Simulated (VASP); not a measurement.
# TlBr in VASP: one cell, several levels of theory, part 2 of 2

The system is TlBr, a lower-symmetry cell derived from the rocksalt prototype, a generated structure that needn't be the ground state.

VASP 6.6.1, plane waves, PAW.

## (3) r2SCAN

INCAR reads:

```
ENCUT = 520.000000
SIGMA = 0.010000
EDIFF = 1.00e-07
ALGO = Normal
METAGGA = R2SCAN
PREC = Accurate
IBRION = -1
ISIF = 2
ISMEAR = 0
NBANDS = 17
NELM = 120
NSW = 0
LASPH = .TRUE.
LCHARG = .FALSE.
LWAVE = .FALSE.
LREAL = .FALSE.
```

KPOINTS reads:

```
KPOINTS created by Atomic Simulation Environment
0
Gamma
6 6 6
0 0 0
```

KPOINTS_OPT reads:

```
special points
8
Reciprocal
0.0000000000 0.0000000000 0.0000000000 1
0.5000000000 0.0000000000 0.5000000000 1
0.6250000000 0.2500000000 0.6250000000 1
0.3750000000 0.3750000000 0.7500000000 1
0.5000000000 0.5000000000 0.5000000000 1
0.5000000000 0.2500000000 0.7500000000 1
0.0000000000 0.0000000000 0.5000000000 1
0.0000000000 0.5000000000 0.0000000000 1
```

POSCAR reads:

```
Tl Br
 1.0000000000000000
     0.0449326942000000    3.3407207577000002    3.3407207577000002
     3.3407207577000002    0.0449326942000000    3.3407207577000002
     3.3856534519000001    3.3856534519000001    0.0000000000000000
 Tl  Br
   1   1
Cartesian
  0.0000000000000000  0.0000000000000000  0.0000000000000000
  3.3856534519000001  3.3856534519000001  3.3407207577000002
```

Run with:

```console
$ mpirun -np 1 vasp_std
```

Standard output, without the iteration lines:

```text
POSCAR found type information on POSCAR TlBr
 POSCAR found :  2 types and       2 ions
 -----------------------------------------------------------------------------
|                                                                             |
|                                                                             |
|     You enforced a specific xc type in the INCAR file but a different       |
|     I HOPE YOU KNOW WHAT YOU ARE DOING!                                     |
|                                                                             |
 -----------------------------------------------------------------------------

 LDA part: xc-table for (None), standard interpolation
 POSCAR, INCAR and KPOINTS ok, starting setup
 FFT: planning ... GRIDC
 FFT: planning ... GRID_SOFT
 FFT: planning ... GRID
 WAVECAR not read
 entering main loop
 Start KPOINTS_OPT (optional k-point list driver)
k-point batch [1-8\8]
```

OSZICAR:

```text
N       E                     dE             d eps       ncg     rms          rms(c)
DAV:   1     0.296763716226E+02    0.29676E+02   -0.95468E+03  1588   0.102E+03
DAV:   2    -0.695202710219E+02   -0.99197E+02   -0.96377E+02  1883   0.215E+02
DAV:   3    -0.737040794222E+02   -0.41838E+01   -0.41709E+01  1792   0.390E+01
DAV:   4    -0.737329720265E+02   -0.28893E-01   -0.28889E-01  2073   0.373E+00
DAV:   5    -0.737332755558E+02   -0.30353E-03   -0.30352E-03  1975   0.375E-01    0.245E+00
DAV:   6    -0.684102720051E+02    0.53230E+01   -0.16159E+00  1617   0.105E+01    0.277E+00
DAV:   7    -0.683705205767E+02    0.39751E-01   -0.16645E-01  2021   0.210E+00    0.149E+00
DAV:   8    -0.683760829983E+02   -0.55624E-02   -0.31732E-02  1762   0.120E+00    0.482E-01
DAV:   9    -0.683810994579E+02   -0.50165E-02   -0.82303E-03  1645   0.649E-01    0.164E-01
DAV:  10    -0.683812943693E+02   -0.19491E-03   -0.61665E-04  2043   0.162E-01    0.445E-02
DAV:  11    -0.683813960170E+02   -0.10165E-03   -0.13216E-04  1761   0.840E-02    0.174E-02
DAV:  12    -0.683813952778E+02    0.73913E-06   -0.13953E-05  2002   0.216E-02    0.340E-03
DAV:  13    -0.683813952354E+02    0.42393E-07   -0.62374E-07  1944   0.594E-03
   1 F= -.68381395E+02 E0= -.68381395E+02  d E =-.422708E-34
       N       E                     dE             ncg
DAV:   1     0.138218630869E+04   -0.41213E+04      280
DAV:   2     0.612297876712E+03   -0.76989E+03      342
DAV:   3     0.581759428979E+03   -0.30538E+02      343
DAV:   4     0.581575414064E+03   -0.18401E+00      399
DAV:   5     0.581573259356E+03   -0.21547E-02      330
DAV:   6     0.581573201095E+03   -0.58261E-04      376
DAV:   7     0.581573199399E+03   -0.16954E-05      346
DAV:   8     0.581573199347E+03   -0.52788E-07      344
```

Parts of OUTCAR:

```text
k-points           NKPTS =     46   k-points in BZ     NKDIM =     46   number of bands    NBANDS=     17

   NELECT =      20.0000    total number of electrons

   dimension x,y,z NGX =    36 NGY =   36 NGZ =   36
   dimension x,y,z NGXF=    72 NGYF=   72 NGZF=   72

  energy-cutoff  :      520.00
  volume of cell :       74.55
      direct lattice vectors                 reciprocal lattice vectors
     0.044932694  3.340720758  3.340720758    -0.151708784  0.151708784  0.149668301
     3.340720758  0.044932694  3.340720758     0.151708784 -0.151708784  0.149668301
     3.385653452  3.385653452  0.000000000     0.147681978  0.147681978 -0.149668301

 k-points in reciprocal lattice and weights: KPOINTS created by Atomic Simulation Env
   0.00000000  0.00000000  0.00000000       0.005
   0.16666667  0.00000000  0.00000000       0.019
   0.33333333  0.00000000  0.00000000       0.019
   0.50000000  0.00000000  0.00000000       0.009
   0.16666667  0.16666667  0.00000000       0.009
   0.33333333  0.16666667  0.00000000       0.019
   0.50000000  0.16666667  0.00000000       0.019
  -0.33333333  0.16666667  0.00000000       0.019
[... 38 more k-points ...]

 E-fermi :   1.1396

 k-point     1 :       0.0000    0.0000    0.0000
  band No.  band energies     occupation
      1     -13.2743      2.00000
      2      -9.2976      2.00000
      3      -9.2966      2.00000
      4      -9.2946      2.00000
      5      -9.2784      2.00000
      6      -9.2769      2.00000
      7      -3.0849      2.00000
      8      -0.7072      2.00000
      9      -0.6642      2.00000
     10      -0.6174      2.00000
     11       7.6860      0.00000
     12       7.6892      0.00000
     13       7.7092      0.00000
     14       9.5124      0.00000
     15       9.6473      0.00000
     16       9.8057      0.00000
     17      10.0292      0.00000

 k-point     2 :       0.1667    0.0000    0.0000
  band No.  band energies     occupation
      1     -13.2353      2.00000
      2      -9.2973      2.00000
      3      -9.2931      2.00000
      4      -9.2908      2.00000
      5      -9.2831      2.00000
      6      -9.2812      2.00000
      7      -3.4169      2.00000
      8      -0.6699      2.00000
      9      -0.6196      2.00000
     10      -0.2017      2.00000
     11       6.0640      0.00000
     12       6.9164      0.00000
     13       6.9462      0.00000
     14       9.2984      0.00000
     15      10.0184      0.00000
     16      10.2182      0.00000
     17      11.7247      0.00000

 k-point     3 :       0.3333    0.0000    0.0000
  band No.  band energies     occupation
      1     -13.1551      2.00000
      2      -9.3076      2.00000
      3      -9.3037      2.00000
      4      -9.2963      2.00000
      5      -9.2722      2.00000
      6      -9.2693      2.00000
      7      -3.9135      2.00000
      8      -0.5885      2.00000
      9      -0.5554      2.00000
     10       0.5697      2.00000
     11       4.2818      0.00000
     12       5.9229      0.00000
     13       5.9745      0.00000
     14       9.5721      0.00000
     15      11.2258      0.00000
     16      11.4523      0.00000
     17      13.3164      0.00000

 k-point     4 :       0.5000    0.0000    0.0000
  band No.  band energies     occupation
      1     -13.1138      2.00000
      2      -9.3160      2.00000
      3      -9.3109      2.00000
      4      -9.2981      2.00000
      5      -9.2642      2.00000
      6      -9.2621      2.00000
      7      -4.1180      2.00000
      8      -0.5440      2.00000
      9      -0.5202      2.00000
     10       1.0058      2.00000
     11       3.5087      0.00000
     12       5.5343      0.00000
     13       5.5953      0.00000
     14      10.2856      0.00000
     15      12.2702      0.00000
     16      12.5858      0.00000
     17      12.9184      0.00000

 k-point     5 :       0.1667    0.1667    0.0000
  band No.  band energies     occupation
      1     -13.2279      2.00000
      2      -9.3025      2.00000
      3      -9.2879      2.00000
      4      -9.2857      2.00000
      5      -9.2851      2.00000
      6      -9.2742      2.00000
      7      -3.4167      2.00000
      8      -0.8364      2.00000
      9      -0.7361      2.00000
     10      -0.0097      2.00000
     11       5.5412      0.00000
     12       7.2790      0.00000
     13       7.3328      0.00000
     14       8.5125      0.00000
     15      10.9247      0.00000
     16      10.9716      0.00000
     17      11.1771      0.00000

 k-point     6 :       0.3333    0.1667    0.0000
  band No.  band energies     occupation
      1     -13.1709      2.00000
      2      -9.3001      2.00000
      3      -9.2881      2.00000
      4      -9.2873      2.00000
      5      -9.2745      2.00000
      6      -9.2654      2.00000
      7      -3.6853      2.00000
      8      -0.8714      2.00000
      9      -0.7643      2.00000
     10       0.2021      2.00000
     11       4.8099      0.00000
     12       6.3797      0.00000
     13       6.7052      0.00000
     14       8.8054      0.00000
     15      11.4165      0.00000
     16      11.9978      0.00000
     17      12.8900      0.00000

 k-point     7 :       0.5000    0.1667    0.0000
  band No.  band energies     occupation
      1     -13.1203      2.00000
      2      -9.3023      2.00000
      3      -9.2944      2.00000
      4      -9.2883      2.00000
      5      -9.2604      2.00000
      6      -9.2600      2.00000
      7      -3.9083      2.00000
      8      -0.8998      2.00000
      9      -0.7405      2.00000
     10       0.4238      2.00000
     11       4.2743      0.00000
     12       5.9563      0.00000
     13       5.9816      0.00000
     14       9.8930      0.00000
     15      11.8360      0.00000
     16      12.8015      0.00000
     17      12.8490      0.00000

[... the tables of k-points 8 to 46 left out ...]

  Total        0.0002150      0.0002150     -0.0008018     -0.0327967      0.0000000      0.0000000
  in kB        0.0046209      0.0046209     -0.0172313     -0.7048037      0.0000000      0.0000000
  external PRESSURE =      -0.0026631 kB  Pullay stress =       0.0000000 kB

 POSITION                                       TOTAL-FORCE (eV/Angst)
 -----------------------------------------------------------------------------------
      0.00000      0.00000      0.00000         0.000000      0.000000     -0.000000
      3.38565      3.38565      3.34072         0.000000     -0.000000      0.000000
 -----------------------------------------------------------------------------------
    total drift:                                0.000000      0.000000      0.000000

  FREE ENERGIE OF THE ION-ELECTRON SYSTEM (eV)
  ---------------------------------------------------
  free  energy   TOTEN  =       -68.3813952354 eV

  energy  without entropy=      -68.3813952354  energy(sigma->0) =      -68.38139524
```

Hardware: 1 MPI rank of Intel Xeon Platinum 8488C, shared host.

The levels at the points of KPOINTS_OPT are read from vasprun.xml.

Band energies at the special points (eV, zero at the top of v, the last band that the electrons fill by count):

```tsv
point	v−1	v	c	c+1
Γ	-1.72	-1.67	6.63	6.63
X	-2.24	-2.24	5.52	6.14
U	-1.99	-1.38	4.48	5.37
K	-1.94	-1.38	4.54	5.39
L	-1.54	0.00	2.52	4.59
W	-2.66	-0.90	4.31	5.37
```

r2SCAN gives an indirect gap of 2.45 eV, from L to (0.00, 0.50, 0.00); the least direct gap is 2.50 eV. Pressure: 0.00 GPa; the forces vanish within 0.01 eV/Å.

## (4) What came out

The summary covers parts 1 to 2.

```
 level  gap (eV)  pressure (GPa)  unnamed: gap (eV)  unnamed: pressure (GPa)
   PBE      2.12            0.71              2.11                    0.74
r2SCAN      2.45            0.00              2.44                    0.02
```

In words: The gap runs from 2.12 eV (PBE) to 2.45 eV (r2SCAN). Spin-orbit coupling is left out, though the cell holds Tl (Z = 81); in an element this heavy it can shift bands and gaps by tenths of an eV. At this one volume the pressure spans 0.0 GPa (r2SCAN) to 0.7 GPa (PBE): PBE wants the largest cell and r2SCAN the smallest. The two programs agree on the gap within 0.02 eV, far less than the spread between functionals. Each program uses its own PAW datasets and cutoff.

Wall time of the runs with 2 atoms in the input: PBE single point, 68 s; r2SCAN single point, 2.8 min. They ran on one MPI rank of Intel Xeon Platinum 8488C. This isn't a like-for-like benchmark. The machines were shared, so the times are rough.
